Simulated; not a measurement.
# ScRu: a short molecular-dynamics run

A trajectory of ScRu, a slab with 14 atoms that was not relaxed first: 20 steps of 0.5 fs under a Langevin thermostat at 300 K.

Method: DFT PBE, plane waves, PAW, scalar-relativistic, no spin polarisation.

### Step 1. The structure to begin with

The cell holds 14 atoms (Ru7Sc7): a = 3.281 Å, b = 3.274 Å, c = 30.625 Å, α = 90.00°, β = 90.00°, γ = 89.97°.

Coordinates:

```
CELL_PARAMETERS angstrom
3.28096 0.00000 0.00000
0.00158 -3.27370 0.00000
0.00000 0.00000 30.62493
ATOMIC_POSITIONS crystal
Sc 0.54136 0.51376 0.08359
Sc 0.49362 0.49284 0.18719
Sc 0.47536 0.50702 0.29523
Sc 0.49615 0.47236 0.40407
Sc 0.47213 0.44476 0.50667
Sc 0.52360 0.49304 0.61645
Sc 0.46797 0.46251 0.72991
Ru 0.00324 0.01002 0.03141
Ru 0.98213 0.97798 0.13375
Ru 0.96264 0.98462 0.24286
Ru 0.97875 0.98472 0.35187
Ru 0.95466 0.05039 0.45431
Ru 0.96366 0.97973 0.56325
Ru 0.95646 0.98100 0.67607
```

### Step 2. Molecular dynamics

File input.yaml:

```yaml
crystal:
  lattice:
    - [3.280957, 0.0, 0.0]
    - [0.001576, -3.273696, 0.0]
    - [0.0, 0.0, 30.62493]
  atoms:
    - { symbol: Sc, position: [0.54136, 0.513757, 0.083591] }
    - { symbol: Sc, position: [0.49362, 0.492842, 0.187192] }
    - { symbol: Sc, position: [0.475355, 0.507024, 0.295229] }
    - { symbol: Sc, position: [0.496145, 0.472357, 0.404074] }
    - { symbol: Sc, position: [0.47213, 0.444759, 0.506671] }
    - { symbol: Sc, position: [0.523595, 0.493036, 0.616447] }
    - { symbol: Sc, position: [0.467974, 0.462508, 0.729913] }
    - { symbol: Ru, position: [0.003236, 0.010016, 0.031408] }
    - { symbol: Ru, position: [0.982128, 0.977983, 0.133747] }
    - { symbol: Ru, position: [0.962636, 0.984619, 0.242865] }
    - { symbol: Ru, position: [0.978747, 0.984716, 0.351868] }
    - { symbol: Ru, position: [0.954661, 0.050394, 0.454308] }
    - { symbol: Ru, position: [0.963662, 0.979727, 0.563248] }
    - { symbol: Ru, position: [0.956456, 0.980999, 0.67607] }
kpoints:
  mp_grid: { grid: [4, 4, 1] }
magnetization:
  spin_polarized: false
scf:
  occupations: { method: gaussian, width: 0.1 }
hamiltonian:
  pseudopotentials: { kind: paw }
  xc: pbe
basis:
  ecutwfc: 420
md:
  timestep: 0.5
  n_steps: 20
  ensemble: nvt_langevin
  temperature: 300.0
  initial_velocities: maxwell_boltzmann
  seed: 590410
```

The run is started by

```sh
> dft run input.yaml --threads 2 --pin off --max-ram 2560MiB --backend cpu --events-out ev --progress --plain --runs-dir out
```

The log of the run, shortened:

```text
Warning: md: disabling space-group detection — thermal motion breaks the input geometry's symmetry, so no spatial operation reduces the k-mesh or symmetrises the density; time reversal is kept, so that k and −k are solved as one point where they differ and the mesh holds both, and exact [...]
Warning: RAYON_NUM_THREADS=2 ignored (pool sized by the plan → 2); use --threads N
[...]
Pseudopotentials: kind: paw
Pseudopotential: Sc, paw, valence charge 11, recommended cutoff 420 eV (normal), Sc.paw
Pseudopotential: Ru, paw, valence charge 16, recommended cutoff 420 eV (normal), Ru.paw
Functional definition: PBE
[...]
Crystal: 14 atoms, lattice volume = 328.938 Å³
Basis set: ecut = 420 eV, 6479 PW (Γ), exchange–correlation on 48×48×432 points (8 copies of the dense FFT grid, shifted against one another)
Bands: 114, of which v1, the nominal top of the filled ones, is band 95 counted from 1 (94 counted from 0)
Symmetry: 1 space group operations
k-points: 10 of 16 (time reversal used)
[...]
SCF iter   1: F=—  HF=-56105.263852 eV  |F-HF|=—  |Δ(HF+E_count)|=         —  Δρ=1.89e-2  dr2=4.87e1  ethr=1.77e-3  ⟨swp⟩=8.0  Hψ=4249  notcnv=0
[...]
md step     0: t =     0.00 fs  T =   278.6 K  F+E_penalty+E_count = -56104.83874184 eV  E_kin = 0.504114 eV  (14 SCF iters)
[...]
md step     6: t =     3.00 fs  T =   304.7 K  F+E_penalty+E_count = -56104.86007860 eV  E_kin = 0.551408 eV  (4 SCF iters)
[...]
md step     7: t =     3.50 fs  T =   322.1 K  F+E_penalty+E_count = -56104.86586585 eV  E_kin = 0.582879 eV  (4 SCF iters)
```

### Step 3. The log goes on

The log, continued, shortened:

```text
SCF iter   1: F=—  HF=-56104.871989 eV  |F-HF|=—  |Δ(HF+E_count)|=         —  Δρ=2.84e-5  dr2=2.35e-5  ethr=1.61e-8  ⟨swp⟩=3.2  Hψ=3012  notcnv=0  defer=75
[...]
md step     8: t =     4.00 fs  T =   348.5 K  F+E_penalty+E_count = -56104.87254410 eV  E_kin = 0.630709 eV  (5 SCF iters)
[...]
md step    11: t =     5.50 fs  T =   344.6 K  F+E_penalty+E_count = -56104.89600590 eV  E_kin = 0.623676 eV  (5 SCF iters)
[...]
md step    14: t =     7.00 fs  T =   358.5 K  F+E_penalty+E_count = -56104.92288821 eV  E_kin = 0.648753 eV  (5 SCF iters)
[...]
md step    17: t =     8.50 fs  T =   378.0 K  F+E_penalty+E_count = -56104.95233727 eV  E_kin = 0.684011 eV  (5 SCF iters)
[...]
md step    19: t =     9.50 fs  T =   386.8 K  F+E_penalty+E_count = -56104.97378500 eV  E_kin = 0.699920 eV  (5 SCF iters)
[...]
md step    20: t =    10.00 fs  T =   393.7 K  F+E_penalty+E_count = -56104.98486253 eV  E_kin = 0.712460 eV  (8 SCF iters)
SCF converged after 8 iterations
Free energy (F): -56104.984863 eV
[...]
E sigma→0 (E₀):  -56104.941463 eV
Entropy (-TS):   -0.086799 eV (-6.200 meV/atom)
Fermi energy:    10.509181 eV
[...]
--- Forces (eV/Å), atoms counted from 1 ---
  atom   1  Sc    -0.33622798     0.34322963    -1.71348572
  atom   2  Sc    -0.13242368     0.17931624     0.42063430
  atom   3  Sc    -0.05713244     0.19966015     0.29553870
  atom   4  Sc    -0.35048096    -0.59751004    -0.35139568
  atom   5  Sc    -0.21173149    -0.86746600     0.59858748
  atom   6  Sc    -0.48110870     0.00338767     0.24959616
  atom   7  Sc    -0.03737479    -0.00928130    -1.69515878
  atom   8  Ru     0.03458112     0.03540935     1.35284051
[...]
--- MD trajectory: 20 steps, t = 0.0 → 10.0 fs ---
  final state: T = 393.7 K   F+E_penalty+E_count = -56104.98486253 eV   E_kin = 0.712460 eV
```

Wall time 5.6 min (2 threads of an Arm CPU, shared host); peak memory 1 GiB.

### Step 4. Frames and traces

The trajectory, every 2 steps (energies from step 0); msd is the mean square displacement from the start, the centre of mass held:

| time (fs) | T (K) | potential energy change (meV/atom) | msd Sc (Å²) | msd Ru (Å²) |
| --- | --- | --- | --- | --- |
| 0.0 | 279 | 0.0 | 0.000 | 0.000 |
| 1.0 | 303 | -0.4 | 0.000 | 0.000 |
| 2.0 | 290 | -0.9 | 0.000 | 0.000 |
| 3.0 | 305 | -1.5 | 0.000 | 0.000 |
| 4.0 | 349 | -2.4 | 0.000 | 0.000 |
| 5.0 | 339 | -3.5 | 0.001 | 0.000 |
| 6.0 | 359 | -4.7 | 0.001 | 0.000 |
| 7.0 | 358 | -6.0 | 0.001 | 0.000 |
| 8.0 | 382 | -7.4 | 0.001 | 0.000 |
| 9.0 | 386 | -8.9 | 0.002 | 0.000 |
| 10.0 | 394 | -10.4 | 0.002 | 0.001 |

time (fs), T (K) and a bar:
```
      0.0        279 
      0.5        300 ######
      1.0        303 ######
      1.5        303 ######
      2.0        290 ###
      2.5        290 ###
      3.0        305 #######
      3.5        322 ###########
      4.0        349 ##################
      4.5        340 ################
      5.0        339 ################
      5.5        345 #################
      6.0        359 #####################
      6.5        346 ##################
      7.0        358 #####################
      7.5        375 #########################
      8.0        382 ###########################
      8.5        378 ##########################
      9.0        386 ############################
      9.5        387 ############################
     10.0        394 ##############################
```

### Step 5. Snapshots as a file

Extended XYZ, with forces in eV/Å:

```xyz
14
Lattice="3.281 0.000 0.000 0.002 -3.274 0.000 0.000 0.000 30.625" Properties=species:S:1:pos:R:3:forces:R:3 pbc="T T T" time_fs=1.5 T=303 dE=-0.0089
Sc    1.769   -1.685    2.565   -0.562    0.327   -1.753
Sc    1.617   -1.613    5.737   -0.248    0.169    0.538
Sc    1.560   -1.657    9.044   -0.081    0.227    0.439
Sc    1.628   -1.548   12.371   -0.405   -0.693   -0.866
Sc    1.552   -1.449   15.521   -0.220   -0.804    1.023
Sc    1.719   -1.609   18.880   -0.516    0.096    0.309
Sc    1.534   -1.519   22.348   -0.047   -0.020   -1.815
Ru    0.012   -0.034    0.961    0.080    0.034    1.311
Ru    3.226   -3.203    4.095    0.585   -0.510    0.578
Ru    3.161   -3.222    7.443    0.250   -0.134   -0.390
Ru    3.211   -3.225   10.778    0.038   -0.157   -0.540
Ru    3.132   -0.165   13.912    0.502    1.478    0.336
Ru    3.164   -3.210   17.247    0.299    0.008   -0.036
Ru    3.141   -3.210   20.700    0.324   -0.022    0.866
14
Lattice="3.281 0.000 0.000 0.002 -3.274 0.000 0.000 0.000 30.625" Properties=species:S:1:pos:R:3:forces:R:3 pbc="T T T" time_fs=3.0 T=305 dE=-0.0213
Sc    1.761   -1.687    2.570   -0.526    0.334   -1.772
Sc    1.613   -1.613    5.742   -0.226    0.169    0.526
Sc    1.559   -1.655    9.046   -0.076    0.224    0.435
Sc    1.627   -1.551   12.367   -0.401   -0.682   -0.802
Sc    1.553   -1.443   15.526   -0.223   -0.819    0.966
Sc    1.719   -1.603   18.880   -0.513    0.079    0.301
Sc    1.532   -1.523   22.342   -0.045   -0.018   -1.805
Ru    0.013   -0.034    0.960    0.071    0.032    1.328
Ru    3.229   -3.203    4.095    0.543   -0.512    0.595
Ru    3.162   -3.220    7.447    0.238   -0.139   -0.403
Ru    3.210   -3.226   10.779    0.040   -0.151   -0.555
Ru    3.132   -0.164   13.910    0.498    1.463    0.334
Ru    3.164   -3.213   17.244    0.300    0.040   -0.013
Ru    3.143   -3.209   20.696    0.321   -0.021    0.866
14
Lattice="3.281 0.000 0.000 0.002 -3.274 0.000 0.000 0.000 30.625" Properties=species:S:1:pos:R:3:forces:R:3 pbc="T T T" time_fs=4.5 T=340 dE=-0.0412
Sc    1.751   -1.689    2.574   -0.485    0.340   -1.776
Sc    1.609   -1.613    5.748   -0.205    0.171    0.505
Sc    1.557   -1.653    9.049   -0.069    0.222    0.421
Sc    1.625   -1.553   12.362   -0.394   -0.667   -0.720
Sc    1.555   -1.436   15.532   -0.225   -0.831    0.897
Sc    1.719   -1.598   18.881   -0.509    0.063    0.295
Sc    1.530   -1.527   22.334   -0.043   -0.017   -1.788
Ru    0.015   -0.036    0.960    0.063    0.032    1.340
Ru    3.232   -3.203    4.095    0.494   -0.516    0.607
Ru    3.164   -3.218    7.452    0.227   -0.145   -0.411
Ru    3.210   -3.227   10.782    0.038   -0.148   -0.574
Ru    3.132   -0.163   13.909    0.491    1.443    0.334
Ru    3.164   -3.215   17.243    0.300    0.072    0.008
Ru    3.145   -3.208   20.692    0.317   -0.020    0.862
14
Lattice="3.281 0.000 0.000 0.002 -3.274 0.000 0.000 0.000 30.625" Properties=species:S:1:pos:R:3:forces:R:3 pbc="T T T" time_fs=5.5 T=345 dE=-0.0573
Sc    1.745   -1.690    2.576   -0.458    0.343   -1.773
Sc    1.607   -1.613    5.752   -0.191    0.172    0.493
Sc    1.556   -1.652    9.052   -0.065    0.220    0.405
Sc    1.624   -1.555   12.358   -0.388   -0.656   -0.658
Sc    1.556   -1.432   15.536   -0.226   -0.839    0.848
Sc    1.718   -1.595   18.882   -0.504    0.053    0.289
Sc    1.528   -1.530   22.329   -0.042   -0.016   -1.774
Ru    0.015   -0.037    0.960    0.058    0.032    1.346
Ru    3.234   -3.203    4.096    0.462   -0.517    0.613
Ru    3.164   -3.217    7.455    0.221   -0.147   -0.415
Ru    3.210   -3.228   10.783    0.035   -0.145   -0.586
Ru    3.133   -0.163   13.908    0.486    1.428    0.331
Ru    3.165   -3.216   17.242    0.298    0.093    0.025
Ru    3.147   -3.207   20.689    0.313   -0.020    0.856
14
Lattice="3.281 0.000 0.000 0.002 -3.274 0.000 0.000 0.000 30.625" Properties=species:S:1:pos:R:3:forces:R:3 pbc="T T T" time_fs=7.0 T=358 dE=-0.0841
Sc    1.735   -1.691    2.579   -0.418    0.344   -1.762
Sc    1.603   -1.613    5.758   -0.173    0.174    0.473
Sc    1.556   -1.650    9.058   -0.061    0.216    0.372
Sc    1.622   -1.558   12.353   -0.376   -0.640   -0.562
Sc    1.558   -1.427   15.542   -0.227   -0.852    0.774
Sc    1.717   -1.590   18.884   -0.495    0.035    0.278
Sc    1.527   -1.534   22.320   -0.040   -0.014   -1.749
Ru    0.016   -0.038    0.961    0.050    0.032    1.352
Ru    3.237   -3.204    4.096    0.416   -0.518    0.619
Ru    3.165   -3.215    7.460    0.213   -0.151   -0.417
Ru    3.210   -3.230   10.785    0.032   -0.140   -0.600
Ru    3.133   -0.162   13.907    0.478    1.406    0.325
Ru    3.167   -3.219   17.240    0.294    0.127    0.051
Ru    3.150   -3.206   20.685    0.308   -0.020    0.846
14
Lattice="3.281 0.000 0.000 0.002 -3.274 0.000 0.000 0.000 30.625" Properties=species:S:1:pos:R:3:forces:R:3 pbc="T T T" time_fs=8.5 T=378 dE=-0.1136
Sc    1.726   -1.692    2.580   -0.377    0.343   -1.745
Sc    1.600   -1.614    5.764   -0.154    0.177    0.452
Sc    1.556   -1.648    9.064   -0.058    0.209    0.331
Sc    1.620   -1.562   12.348   -0.362   -0.621   -0.460
Sc    1.559   -1.423   15.549   -0.221   -0.862    0.692
Sc    1.715   -1.585   18.886   -0.486    0.019    0.263
Sc    1.525   -1.538   22.311   -0.038   -0.012   -1.722
Ru    0.017   -0.040    0.963    0.042    0.034    1.355
Ru    3.239   -3.204    4.097    0.368   -0.518    0.623
Ru    3.166   -3.214    7.465    0.206   -0.153   -0.415
Ru    3.209   -3.232   10.787    0.029   -0.135   -0.615
Ru    3.134   -0.162   13.905    0.462    1.379    0.322
Ru    3.169   -3.223   17.239    0.285    0.161    0.078
Ru    3.152   -3.204   20.680    0.304   -0.021    0.839
14
Lattice="3.281 0.000 0.000 0.002 -3.274 0.000 0.000 0.000 30.625" Properties=species:S:1:pos:R:3:forces:R:3 pbc="T T T" time_fs=10.0 T=394 dE=-0.1461
Sc    1.716   -1.692    2.580   -0.336    0.343   -1.713
Sc    1.595   -1.615    5.771   -0.132    0.179    0.421
Sc    1.556   -1.645    9.069   -0.057    0.200    0.296
Sc    1.618   -1.567   12.342   -0.350   -0.598   -0.351
Sc    1.559   -1.420   15.557   -0.212   -0.867    0.599
Sc    1.715   -1.581   18.888   -0.481    0.003    0.250
Sc    1.523   -1.543   22.302   -0.037   -0.009   -1.695
Ru    0.018   -0.041    0.965    0.035    0.035    1.353
Ru    3.241   -3.203    4.097    0.320   -0.520    0.625
Ru    3.167   -3.214    7.469    0.197   -0.153   -0.414
Ru    3.209   -3.234   10.789    0.032   -0.129   -0.630
Ru    3.136   -0.161   13.904    0.443    1.344    0.321
Ru    3.171   -3.227   17.238    0.276    0.195    0.106
Ru    3.154   -3.203   20.675    0.304   -0.023    0.834
```

### Step 6. What came out

| quantity | value |
| --- | --- |
| length | 20 steps of 0.5 fs |
| temperature, first and last step | 279 and 394 K |
| temperature, second half | mean 368 K, from 339 to 394 K |
| potential energy, second half | -7 meV/atom from the start |
| mean square displacement, second half | Sc 0.001, Ru 0.000 Å² |

In words: Against a set 300 K the second half averages 368 K, going from 339 to 394 K over that half; the potential energy of that half lies 7 meV/atom under the start, so the atoms have moved to lower-lying arrangements, and the energy set free heats the cell. No atom gets farther than 0.06 Å from its start, with the drift of the whole removed, against a typical distance of 2.7 Å between sites at the start. A run of 10 fs with 14 atoms shows the motion but fixes no equilibrium value.
